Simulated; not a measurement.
# ThSi2 (I4_1/amd): an atom of Si hops into a vacancy

Aim: the barrier for Si3 to jump 2.39 Å into the empty Si site beside it, in a 2×1×2 supercell of ThSi2 (I4_1/amd) with one Si atom removed. Both ends are relaxed, then joined by a climbing-image band.

Program: an electronic-structure code. Level of theory: DFT PBE, scalar-relativistic, plane waves, PAW. These are calculated values, not measurements.

6 further runs of the same task are left out: 6 set aside as unsound or not needed.

### Step 1. The structure to begin with

The cell holds 23 atoms (Si15Th8): a = 15.564 Å, b = 7.782 Å, c = 15.564 Å, α = 149.18°, β = 149.18°, γ = 44.15°.

The empty site lies at (2.07, 0.00, 4.81) Å, and Si3 starts at (0.00, 0.00, 6.01) Å.

As a file:

```xyz
23
Lattice="-4.1360 4.1360 14.4226 2.0680 -2.0680 7.2113 4.1360 4.1360 -14.4226" Properties=species:S:1:pos:R:3 pbc="T T T"
Th    0.0000    0.0000    0.0000
Th    0.0000    2.0680    3.6057
Si    0.0000    0.0000    6.0093
Si    2.0680    0.0000    2.4037
Si    0.0000    0.0000    8.4133
Th    2.0680    2.0680   -7.2113
Th    2.0680    4.1360   -3.6057
Si    2.0680    2.0680   -1.2020
Si    4.1360    2.0680   -4.8076
Si    4.1360    2.0680   -2.4037
Si    2.0680    2.0680    1.2020
Th   -2.0680    2.0680    7.2113
Th   -2.0680    4.1360   10.8170
Si   -2.0680    2.0680   13.2207
Si    0.0000    2.0680    9.6150
Si    0.0000    2.0680   12.0190
Si   -2.0680    2.0680   15.6246
Th    0.0000    4.1360    0.0000
Th    0.0000    6.2039    3.6057
Si    0.0000    4.1360    6.0093
Si    2.0680    4.1360    2.4037
Si    2.0680    4.1360    4.8076
Si    0.0000    4.1360    8.4133
```

It repeats 2×1×2 times the cell relaxed before (20.560 Å³/atom at 0.00 GPa).

### Step 2. The perfect supercell

Contents of input.yaml:

```yaml
crystal:
  lattice:
    - [-4.1359629258, 4.1359629258, 14.422646738]
    - [2.0679814629, -2.0679814629, 7.211323369]
    - [4.1359629258, 4.1359629258, -14.422646738]
  atoms:
    - { symbol: Th, position: [0.0, 0.0, 0.0] }
    - { symbol: Th, position: [0.375, 0.25, 0.25] }
    - { symbol: Si, position: [0.2083299925, 0.4166599851, 0.0] }
    - { symbol: Si, position: [0.0833299925, 0.6666599851, 0.25] }
    - { symbol: Si, position: [0.1666700074, 0.8333400149, 0.25] }
    - { symbol: Si, position: [0.2916700074, 0.5833400149, 0.0] }
    - { symbol: Th, position: [0.0, 0.0, 0.5] }
    - { symbol: Th, position: [0.375, 0.25, 0.75] }
    - { symbol: Si, position: [0.2083299925, 0.4166599851, 0.5] }
    - { symbol: Si, position: [0.0833299925, 0.6666599851, 0.75] }
    - { symbol: Si, position: [0.1666700074, 0.8333400149, 0.75] }
    - { symbol: Si, position: [0.2916700074, 0.5833400149, 0.5] }
    - { symbol: Th, position: [0.5, 0.0, 0.0] }
    - { symbol: Th, position: [0.875, 0.25, 0.25] }
    - { symbol: Si, position: [0.7083299926, 0.4166599851, 0.0] }
    - { symbol: Si, position: [0.5833299926, 0.6666599851, 0.25] }
    - { symbol: Si, position: [0.6666700074, 0.8333400149, 0.25] }
    - { symbol: Si, position: [0.7916700074, 0.5833400149, 0.0] }
    - { symbol: Th, position: [0.5, 0.0, 0.5] }
    - { symbol: Th, position: [0.875, 0.25, 0.75] }
    - { symbol: Si, position: [0.7083299926, 0.4166599851, 0.5] }
    - { symbol: Si, position: [0.5833299926, 0.6666599851, 0.75] }
    - { symbol: Si, position: [0.6666700074, 0.8333400149, 0.75] }
    - { symbol: Si, position: [0.7916700074, 0.5833400149, 0.5] }
basis:
  ecutwfc: 420
  ecutrho_ratio: 4
kpoints:
  mp_grid: { grid: [4, 4, 4] }
hamiltonian:
  xc: pbe
scf:
  occupations: { method: gaussian, width: 0.05 }
output:
  forces: true
  stress: true
  eigenvalues: true
```

Command:

```bash
> dft run input.yaml --threads 8 --pin off --max-ram 12288MiB --backend cpu --events-out ev --progress --plain --runs-dir out
```

What it wrote, shortened:

```text
Warning: RAYON_NUM_THREADS=8 ignored (pool sized by the plan → 8); use --threads N
[...]
Pseudopotentials: kind: paw
Pseudopotential: Th, paw, valence charge 12, recommended cutoff 420 eV (normal), Th.paw
Pseudopotential: Si, paw, valence charge 4, recommended cutoff 420 eV (normal), Si.paw
Functional definition: PBE
[...]
Crystal: 24 atoms, lattice volume = 493.433 Å³
Basis set: ecut = 420 eV, 9639 PW (Γ), FFT grids on a1+a3, a2, 2a2+a3, exchange–correlation on 120×108×120 points (8 copies of the dense FFT grid, shifted against one another)
Bands: 104, of which v1, the nominal top of the filled ones, is band 80 counted from 1 (79 counted from 0)
Symmetry: 16 space group operations
Space group: I41/amd (ITA 141), of the structure as read, at distance tolerance 7.9e-5 Å
k-points: 24 of 64
[...]
SCF iter   1: F=—  HF=-116056.981487 eV  |F-HF|=—  |Δ(HF+E_count)|=         —  Δρ=2.30e-3  dr2=2.74e-2  ethr=1.77e-3  ⟨swp⟩=7.3  Hψ=13063  notcnv=0  defer=1
[...]
SCF iter   6: F=-116056.978408 eV  HF=-116056.978408 eV  |F-HF|=5.26e-8  |Δ(HF+E_count)|=   2.62e-7  Δρ=3.36e-6  dr2=9.96e-8  ethr=6.25e-11  ⟨swp⟩=14.7  Hψ=13183  notcnv=0
[...]
SCF converged after 6 iterations
Free energy (F): -116056.978408 eV
[...]
E sigma→0 (E₀):  -116056.966312 eV
Entropy (-TS):   -0.024193 eV (-1.008 meV/atom)
Fermi energy:    13.128112 eV
[...]
--- Forces (eV/Å), atoms counted from 1 ---
  atom   1  Th     0.01612884     0.01612884    -0.00000000
  atom   2  Th    -0.01612884    -0.01612884     0.00000000
  atom   3  Si     0.00033655    -0.01347298     0.01103407
  atom   4  Si     0.01347298    -0.00033655     0.01103407
  atom   5  Si    -0.00033655     0.01347298    -0.01103407
  atom   6  Si    -0.01347298     0.00033655    -0.01103407
  atom   7  Th     0.01612884     0.01612884    -0.00000000
  atom   8  Th    -0.01612884    -0.01612884    -0.00000000
[...]
--- Stress (GPa, compression-positive) ---
       -0.166466      -0.020052      -0.055859
       -0.020052      -0.166466       0.055859
       -0.055859       0.055859       0.324328
  P = ⅓ Tr σ = -0.0029 GPa (-0.029 kbar)
--- Band table (eV; the first three rows and the last of 24) ---
[...]
```

Run time: 12 s. Hardware: 8 threads of an Arm CPU, shared host; peak memory 3.2 GiB.

Read off: volume 20.560 Å³/atom, pressure 0.00 GPa, a metal on this mesh.

### Step 3. Relaxing the first end

Changes to input.yaml since step 2:

```diff
@@ -10,3 +10,2 @@
     - { symbol: Si, position: [0.0833299925, 0.6666599851, 0.25] }
-    - { symbol: Si, position: [0.1666700074, 0.8333400149, 0.25] }
     - { symbol: Si, position: [0.2916700074, 0.5833400149, 0.0] }
@@ -43 +42,4 @@
   eigenvalues: true
+relax:
+  f_tol: 0.03
+  max_steps: 30
```

Command:

```bash
> dft run input.yaml --threads 8 --pin off --max-ram 12288MiB --backend cpu --events-out ev --progress --plain --runs-dir out
```

What it wrote, shortened:

```text
Warning: output.stress: scf.convergence.dr2_threshold = 1e-7 eV (the SCF's general default) is looser than the 2.3e-9 eV advised for a printed stress (1e-10 eV for each atom of the cell: 23). What an SCF threshold leaves in a stress goes as its square root, and in the free energy as the [...]
Warning: RAYON_NUM_THREADS=8 ignored (pool sized by the plan → 8); use --threads N
[...]
[... 4 set-up lines as earlier in the session ...]
[...]
Crystal: 23 atoms, lattice volume = 493.433 Å³
Basis set: ecut = 420 eV, 9639 PW (Γ), FFT grids on a1+a3, a2, 2a2+a3, exchange–correlation on 120×108×120 points (8 copies of the dense FFT grid, shifted against one another)
Bands: 101, of which v1, the nominal top of the filled ones, is band 78 counted from 1 (77 counted from 0)
Symmetry: 1 space group operations
Space group: P1 (ITA 1), of the structure as read, at distance tolerance 7.9e-5 Å
k-points: 36 of 64 (time reversal used)
[...]
SCF iter   1: F=—  HF=-115420.679533 eV  |F-HF|=—  |Δ(HF+E_count)|=         —  Δρ=2.94e-3  dr2=6.07e-2  ethr=1.77e-3  ⟨swp⟩=7.4  Hψ=18504  notcnv=0
[...]
relax step   1: F+E_penalty+E_count = -115420.67250814 eV  Δ(F+E_penalty+E_count) = +0.000e0 eV  max|allowed force component| = 4.652e-1 eV/Å  Δτ_max = 0.0000 Å  (6 SCF iters, dr2 threshold 2.25e-5 eV, accepted)
[...]
relax step   4: F+E_penalty+E_count = -115420.79933249 eV  Δ(F+E_penalty+E_count) = +2.175e-2 eV  max|allowed force component| = 1.760e-1 eV/Å  Δτ_max = 0.1377 Å  (8 SCF iters, rejected (line search))
[...]
relax step   5: F+E_penalty+E_count = -115420.83177739 eV  Δ(F+E_penalty+E_count) = -1.069e-2 eV  max|allowed force component| = 4.772e-2 eV/Å  Δτ_max = 0.0664 Å  (7 SCF iters, accepted)
[...]
SCF iter   5: F=-115420.831895 eV  HF=-115420.831895 eV  |F-HF|=4.38e-8  |Δ(HF+E_count)|=   5.74e-8  Δρ=2.29e-6  dr2=7.16e-8  ethr=6.41e-11  ⟨swp⟩=14.1  Hψ=19100  notcnv=0
[...]
```

### Step 4. More of the same log: one Si removed, atoms relaxed

Output, continued, shortened:

```text
relax step   6: F+E_penalty+E_count = -115420.83189464 eV  Δ(F+E_penalty+E_count) = -1.173e-4 eV  max|allowed force component| = 4.415e-2 eV/Å  Δτ_max = 0.0097 Å  (5 SCF iters, accepted)
[...]
relax step   7: F+E_penalty+E_count = -115420.83231706 eV  Δ(F+E_penalty+E_count) = -4.224e-4 eV  max|allowed force component| = 9.330e-3 eV/Å  Δτ_max = 0.0060 Å  (5 SCF iters, accepted)
SCF converged after 5 iterations
Free energy (F): -115420.832317 eV
[...]
E sigma→0 (E₀):  -115420.824081 eV
Entropy (-TS):   -0.016472 eV (-0.716 meV/atom)
Fermi energy:    12.714088 eV
[...]
--- Forces (eV/Å), atoms counted from 1 ---
  atom   1  Th     0.00053842    -0.00263263     0.00080244
  atom   2  Th    -0.00048594    -0.00652194    -0.00015848
  atom   3  Si     0.00220345    -0.00061665     0.00066694
  atom   4  Si    -0.00243375     0.00202097    -0.00182884
[...]
    - { symbol: Th, position: [0.8718977725443626, 0.25802760898387656, 0.25073801188189865] }
    - { symbol: Si, position: [0.7091604458372005, 0.41862453053008275, -0.0005213471875720466] }
    - { symbol: Si, position: [0.5790958505163686, 0.6639717461436869, 0.24566401589617062] }
    - { symbol: Si, position: [0.6677396831601857, 0.831285373726873, 0.24958738467569866] }
    - { symbol: Si, position: [0.7993201209175518, 0.590289881979262, 0.0065690002087807065] }
    - { symbol: Th, position: [0.5053757999313712, 0.0017068754322631698, 0.5051892810773816] }
    - { symbol: Th, position: [0.8709886696892999, 0.23759812107947217, 0.7414552318786357] }
    - { symbol: Si, position: [0.7084216715460262, 0.41716733658939903, 0.5001227698199163] }
    - { symbol: Si, position: [0.5796982623890908, 0.664694168388703, 0.7488067771452566] }
    - { symbol: Si, position: [0.6666277494565344, 0.8344817005570071, 0.7516062272617348] }
    - { symbol: Si, position: [0.7939396628871742, 0.5814470142014007, 0.4996877858098381] }
```

It took 4.4 min on 8 threads of an Arm CPU, shared host; peak memory 3 GiB.

Relaxation path:

```csv
step,energy from step 1 (eV/cell),largest force component (eV/Å)
1,0.0000,0.4652
2,-0.0535,0.4069
3,-0.1486,0.1080
4x,-0.1268,0.1760
5,-0.1593,0.0477
6,-0.1594,0.0442
7,-0.1598,0.0093
```

Step 1 is the start. 1 step was tried and not accepted (marked x).

The atom that moved most is Si3, by 0.20 Å.

### Step 5. Relaxing the second end

Si3 now sits on the site that was empty.

Changes to input.yaml since step 3:

```diff
@@ -8,3 +8,3 @@
     - { symbol: Th, position: [0.375, 0.25, 0.25] }
-    - { symbol: Si, position: [0.2083299925, 0.4166599851, 0.0] }
+    - { symbol: Si, position: [0.1666700074, 0.8333400149, 0.25] }
     - { symbol: Si, position: [0.0833299925, 0.6666599851, 0.25] }
```

Command:

```bash
> dft run input.yaml --threads 8 --pin off --max-ram 12288MiB --backend cpu --events-out ev --progress --plain --runs-dir out
```

What it wrote, shortened:

```text
Warning: output.stress: scf.convergence.dr2_threshold = 1e-7 eV (the SCF's general default) is looser than the 2.3e-9 eV advised for a printed stress (1e-10 eV for each atom of the cell: 23). What an SCF threshold leaves in a stress goes as its square root, and in the free energy as the [...]
Warning: RAYON_NUM_THREADS=8 ignored (pool sized by the plan → 8); use --threads N
[...]
[... 4 set-up lines as earlier in the session ...]
[...]
Crystal: 23 atoms, lattice volume = 493.433 Å³
Basis set: ecut = 420 eV, 9639 PW (Γ), FFT grids on a1+a3, a2, 2a2+a3, exchange–correlation on 120×108×120 points (8 copies of the dense FFT grid, shifted against one another)
Bands: 101, of which v1, the nominal top of the filled ones, is band 78 counted from 1 (77 counted from 0)
[... 2 set-up lines as earlier in the session ...]
k-points: 36 of 64 (time reversal used)
[...]
SCF iter   1: F=—  HF=-115420.678644 eV  |F-HF|=—  |Δ(HF+E_count)|=         —  Δρ=2.94e-3  dr2=6.07e-2  ethr=1.77e-3  ⟨swp⟩=7.3  Hψ=18546  notcnv=0
[...]
relax step   1: F+E_penalty+E_count = -115420.67250825 eV  Δ(F+E_penalty+E_count) = +0.000e0 eV  max|allowed force component| = 4.652e-1 eV/Å  Δτ_max = 0.0000 Å  (6 SCF iters, dr2 threshold 2.25e-5 eV, accepted)
[...]
relax step   4: F+E_penalty+E_count = -115420.79934105 eV  Δ(F+E_penalty+E_count) = +2.175e-2 eV  max|allowed force component| = 1.760e-1 eV/Å  Δτ_max = 0.1377 Å  (8 SCF iters, rejected (line search))
[...]
relax step   5: F+E_penalty+E_count = -115420.83177764 eV  Δ(F+E_penalty+E_count) = -1.069e-2 eV  max|allowed force component| = 4.771e-2 eV/Å  Δτ_max = 0.0664 Å  (7 SCF iters, accepted)
[...]
SCF iter   5: F=-115420.831895 eV  HF=-115420.831895 eV  |F-HF|=4.26e-8  |Δ(HF+E_count)|=   5.86e-8  Δρ=2.29e-6  dr2=7.05e-8  ethr=6.41e-11  ⟨swp⟩=14.1  Hψ=19146  notcnv=0
[...]
```

### Step 6. The log goes on: one Si removed and a neighbour moved into its place, atoms relaxed

The log, continued, shortened:

```text
relax step   6: F+E_penalty+E_count = -115420.83189472 eV  Δ(F+E_penalty+E_count) = -1.171e-4 eV  max|allowed force component| = 4.415e-2 eV/Å  Δτ_max = 0.0097 Å  (5 SCF iters, accepted)
[...]
relax step   7: F+E_penalty+E_count = -115420.83231709 eV  Δ(F+E_penalty+E_count) = -4.224e-4 eV  max|allowed force component| = 9.329e-3 eV/Å  Δτ_max = 0.0060 Å  (5 SCF iters, accepted)
SCF converged after 5 iterations
Free energy (F): -115420.832317 eV
[...]
E sigma→0 (E₀):  -115420.824081 eV
Entropy (-TS):   -0.016472 eV (-0.716 meV/atom)
Fermi energy:    12.714088 eV
[...]
--- Forces (eV/Å), atoms counted from 1 ---
  atom   1  Th     0.00048295     0.00652095     0.00015663
  atom   2  Th    -0.00053960     0.00263288    -0.00080218
  atom   3  Si    -0.00220235     0.00061700    -0.00066528
  atom   4  Si     0.00116930     0.00118776    -0.00031174
[...]
    - { symbol: Th, position: [0.8749194531575268, 0.2495407411129671, 0.24948253842241425] }
    - { symbol: Si, position: [0.7072603166429463, 0.41871454795220336, 0.00041259667567075664] }
    - { symbol: Si, position: [0.5756798335492251, 0.6597101320574901, 0.2434309510276832] }
    - { symbol: Si, position: [0.6658395960488237, 0.8313754675214263, 0.2505213548862586] }
    - { symbol: Si, position: [0.7959041633033062, 0.5860283255126562, 0.004336010574271548] }
    - { symbol: Th, position: [0.5040113054647158, 0.012401714867395771, 0.5085446365427176] }
    - { symbol: Th, position: [0.8696242097084806, 0.24829313593312174, 0.7448107106728106] }
    - { symbol: Si, position: [0.7083724102251941, 0.4155182634284407, 0.49839389598196954] }
    - { symbol: Si, position: [0.5810603438934211, 0.6685529534330183, 0.7503121862281962] }
    - { symbol: Si, position: [0.6665783394557124, 0.8328325532783812, 0.749877207131605] }
    - { symbol: Si, position: [0.7953017994924055, 0.5853057668939067, 0.5011931946873593] }
```

Run time: 4.4 min. Hardware: 8 threads of an Arm CPU, shared host; peak memory 3 GiB.

The steps of the relaxation:

```csv
step,energy from step 1 (eV/cell),largest force component (eV/Å)
1,0.0000,0.4652
2,-0.0535,0.4069
3,-0.1486,0.1080
4x,-0.1268,0.1760
5,-0.1593,0.0477
6,-0.1594,0.0442
7,-0.1598,0.0093
```

Step 1 is the start. 1 step was tried and not accepted (marked x).

Largest move: Si3, 0.20 Å.

### Step 7. Nudged elastic band

crystal.atoms is the relaxed first end and neb.final_atoms the relaxed second end.

Contents of input.yaml:

```yaml
crystal:
  lattice:
    - [-4.1359629258, 4.1359629258, 14.422646738]
    - [2.0679814629, -2.0679814629, 7.211323369]
    - [4.1359629258, 4.1359629258, -14.422646738]
  atoms:
    - { symbol: Th, position: [-0.0030631252, 0.0010871644, -0.0050438553] }
    - { symbol: Th, position: [0.3765703642, 0.2389216056, 0.2481305966] }
    - { symbol: Si, position: [0.2037904008, 0.4459711188, 0.0189479194] }
    - { symbol: Si, position: [0.0910325968, 0.6776319558, 0.2525682642] }
    - { symbol: Si, position: [0.2874626123, 0.5763000007, -0.0016458672] }
    - { symbol: Th, position: [0.000476865, 0.0038937285, 0.5010414684] }
    - { symbol: Th, position: [0.377455996, 0.2564574833, 0.7564459345] }
    - { symbol: Si, position: [0.2064012989, 0.3813736669, 0.4844914697] }
    - { symbol: Si, position: [0.0877026969, 0.6648514114, 0.7518326551] }
    - { symbol: Si, position: [0.1671782683, 0.8369074395, 0.7485706269] }
    - { symbol: Si, position: [0.2859759122, 0.583510879, 0.4952383523] }
    - { symbol: Th, position: [0.5000804171, 0.0004591737, 0.0005172969] }
    - { symbol: Th, position: [0.8718977725, 0.258027609, 0.2507380119] }
    - { symbol: Si, position: [0.7091604458, 0.4186245305, -0.0005213472] }
    - { symbol: Si, position: [0.5790958505, 0.6639717461, 0.2456640159] }
    - { symbol: Si, position: [0.6677396832, 0.8312853737, 0.2495873847] }
    - { symbol: Si, position: [0.7993201209, 0.590289882, 0.0065690002] }
    - { symbol: Th, position: [0.5053757999, 0.0017068754, 0.5051892811] }
    - { symbol: Th, position: [0.8709886697, 0.2375981211, 0.7414552319] }
    - { symbol: Si, position: [0.7084216715, 0.4171673366, 0.5001227698] }
    - { symbol: Si, position: [0.5796982624, 0.6646941684, 0.7488067771] }
    - { symbol: Si, position: [0.6666277495, 0.8344817006, 0.7516062273] }
    - { symbol: Si, position: [0.7939396629, 0.5814470142, 0.4996877858] }
basis:
  ecutwfc: 420
  ecutrho_ratio: 4
kpoints:
  mp_grid: { grid: [4, 4, 4] }
hamiltonian:
  xc: pbe
scf:
  occupations: { method: gaussian, width: 0.05 }
output:
  forces: true
  stress: false
  eigenvalues: true
neb:
  images: 3
  climbing: immediate
  f_tol: 0.08
  max_iterations: 30
  order_check: false
  final_atoms:
    - { symbol: Th, position: [-0.00115757, 0.0084137, 0.00014687] }
    - { symbol: Th, position: [0.37847587, 0.24624813, 0.25332134] }
    - { symbol: Si, position: [0.17162219, 0.80136417, 0.22932945] }
    - { symbol: Si, position: [0.08795003, 0.67103542, 0.24992337] }
    - { symbol: Si, position: [0.28438005, 0.56970344, -0.00429076] }
    - { symbol: Th, position: [-0.00204324, -0.00912195, 0.49183165] }
    - { symbol: Th, position: [0.37493588, 0.24344173, 0.74723613] }
    - { symbol: Si, position: [0.20823434, 0.41042793, 0.4997068] }
    - { symbol: Si, position: [0.08943681, 0.66382441, 0.75303911] }
    - { symbol: Si, position: [0.16901127, 0.86596188, 0.76378598] }
    - { symbol: Si, position: [0.28771001, 0.58248393, 0.49644485] }
    - { symbol: Th, position: [0.50351481, -0.01069219, -0.00246057] }
    - { symbol: Th, position: [0.87533214, 0.24687609, 0.24776] }
    - { symbol: Si, position: [0.707673, 0.4160499, -0.00130995] }
    - { symbol: Si, position: [0.57609252, 0.65704548, 0.24170841] }
    - { symbol: Si, position: [0.66625228, 0.82871082, 0.24879881] }
    - { symbol: Si, position: [0.79631685, 0.58336367, 0.00261347] }
    - { symbol: Th, position: [0.50442399, 0.00973706, 0.50682209] }
    - { symbol: Th, position: [0.8700369, 0.24562848, 0.74308817] }
    - { symbol: Si, position: [0.7087851, 0.41285361, 0.49667135] }
    - { symbol: Si, position: [0.58147303, 0.6658883, 0.74858964] }
    - { symbol: Si, position: [0.66699103, 0.8301679, 0.74815466] }
    - { symbol: Si, position: [0.79571449, 0.58264112, 0.49947065] }
```

Command:

```bash
> dft run input.yaml --threads 8 --pin off --max-ram 12288MiB --backend cpu --events-out ev --progress --plain --runs-dir out
```

What it wrote, shortened:

```text
Warning: neb: disabling space-group detection — the band's intermediate images generally break the endpoint symmetry, so no spatial operation reduces the k-mesh or symmetrises the density, except that a semilocal band can use its path's symmetry ahead of convergence; time reversal is [...]
Warning: RAYON_NUM_THREADS=8 ignored (pool sized by the plan → 8); use --threads N
[...]
[... 4 set-up lines as earlier in the session ...]
[...]
parallel-image band execution: 3 concurrent image workers
NEB image 0
Crystal: 23 atoms, lattice volume = 493.433 Å³
Basis set: ecut = 420 eV, 9639 PW (Γ), FFT grids on a1+a3, a2, 2a2+a3, exchange–correlation on 120×108×120 points (8 copies of the dense FFT grid, shifted against one another)
Bands: 101, of which v1, the nominal top of the filled ones, is band 78 counted from 1 (77 counted from 0)
[... 1 set-up line as earlier in the session ...]
k-points: 36 of 64 (time reversal used)
[...]
SCF iter   1: F=—  HF=-115420.836807 eV  |F-HF|=—  |Δ(HF+E_count)|=         —  Δρ=2.95e-3  dr2=5.04e-2  ethr=1.77e-3  ⟨swp⟩=7.5  Hψ=18453  notcnv=0
[...]
NEB image 4
[...]
NEB end point (image 0): max|allowed force component| = 9.319e-3 eV/Å (the criterion of neb.relax_end_points is 1.600e-2)
NEB end point (image 4): max|allowed force component| = 9.321e-3 eV/Å (the criterion of neb.relax_end_points is 1.600e-2)
NEB image 1
[...]
NEB image 2
[...]
NEB image 3
[...]
NEB iter   1: max|band force component| = 4.252e-1 eV/Å  barrier→ = 0.3739 eV  barrier← = 0.3739 eV  CI = image 2  Δτ_max = 0.0959 Å  (39 SCF iters)
NEB image 1
[...]
NEB image 2
[...]
SCF iter   7: F=-115420.467005 eV  HF=-115420.467005 eV  |F-HF|=2.96e-8  |Δ(HF+E_count)|=   9.81e-9  Δρ=2.09e-6  dr2=4.99e-8  ethr=6.41e-11  ⟨swp⟩=14.6  Hψ=19816  notcnv=0
[...]
NEB image 3
```

(Continued in part 2 of 2.)
